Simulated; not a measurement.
**TiTe (zincblende structure)**

Level of theory: DFT, PBE, scalar-relativistic, collinear spin; plane waves to 420 eV with PAW datasets, Γ-centred 10×10×10 mesh, 0.05 eV Gaussian smearing. The datasets are the program's generated set soft_2.

```yaml
crystal:
  lattice:
    - [0.00000, 3.18929, 3.18929]
    - [3.18929, 0.00000, 3.18929]
    - [3.18929, 3.18929, 0.00000]
  atoms:
    - { symbol: Ti, position: [0.00000, 0.00000, 0.00000] }
    - { symbol: Te, position: [0.25000, 0.25000, 0.25000] }
```

This is a trial structure; measured cells of the compound in the Crystallography Open Database are in space group P63/mmc.

The geometry is fixed. Moments are started on Ti in several ways. q is the propagation vector of an order in a doubled cell, in units of this cell's reciprocal vectors; doubled cells take an equivalent mesh or are counted from a ferromagnetic run in the same cell, unless said otherwise. Energies count from the first row, the state in which the cell was relaxed.

The starts:
- ferromagnetic
- no spin polarisation
- antiparallel, q = (0, 0, 1/2)
- antiparallel, q = (0, 1/2, 1/2)
- small parallel moments

Problem. Which start ends lowest, and how far above it lies the solution without spin polarisation?

Solution. Lowest, alike within 0.5 meV/atom: ferromagnetic; small parallel moments (which grew into the full parallel moments). Without spin polarisation the energy is 127 meV/atom higher.

| start | largest typed moment (μB) | ΔE (meV/atom) | gap on the mesh (eV) | P (GPa) | final spin moments (μB) |
| --- | --- | --- | --- | --- | --- |
| ferromagnetic | 1.69 | 0.0 | metal | 0.0 | Ti 1.54; Te -0.06 |
| no spin polarisation | 0.00 | 126.5 | metal | -2.9 | none |
| antiparallel, q = (0, 0, 1/2) | 2.00 | 39.9 | metal | -0.7 | Ti 1.25, -1.25 |
| antiparallel, q = (0, 1/2, 1/2) | 2.00 | 55.9 | metal | -0.7 | Ti 1.20, -1.20 |
| small parallel moments | 0.50 | 0.0 | metal | 0.0 | Ti 1.54; Te -0.06 |

The program noted a lower state or an instability beside: antiparallel, q = (0, 0, 1/2); antiparallel, q = (0, 1/2, 1/2). The lower rows of the table may be what it saw.

The atoms aren't at rest in: antiparallel, q = (0, 0, 1/2) (forces up to 0.12 eV/Å), so relaxing would lower that row.

Without spin polarisation the pressure is 2.9 GPa lower than in the lowest state, so the magnetic solution wants the larger cell.

Only orders that fit these small cells were tried, so the real crystal's order may be another.

Scalar-relativistic only: spin–orbit splittings of the heavy atoms' levels are missing. Site moments are of spin, integrated over atomic spheres.

A lower state of the open shells can't be excluded.

Cost: 6 of the runs behind this (inputs of 2 to 4 atoms) needed 3.2 to 39 s of wall time each (median 19 s), on 2 threads of Arm Neoverse V1. Launch command: `dft run input.yaml --threads 2 --pin off --max-ram 2662MiB --backend cpu --events-out ev --progress --plain --runs-dir out`. The hosts were shared, and the program was a development build.
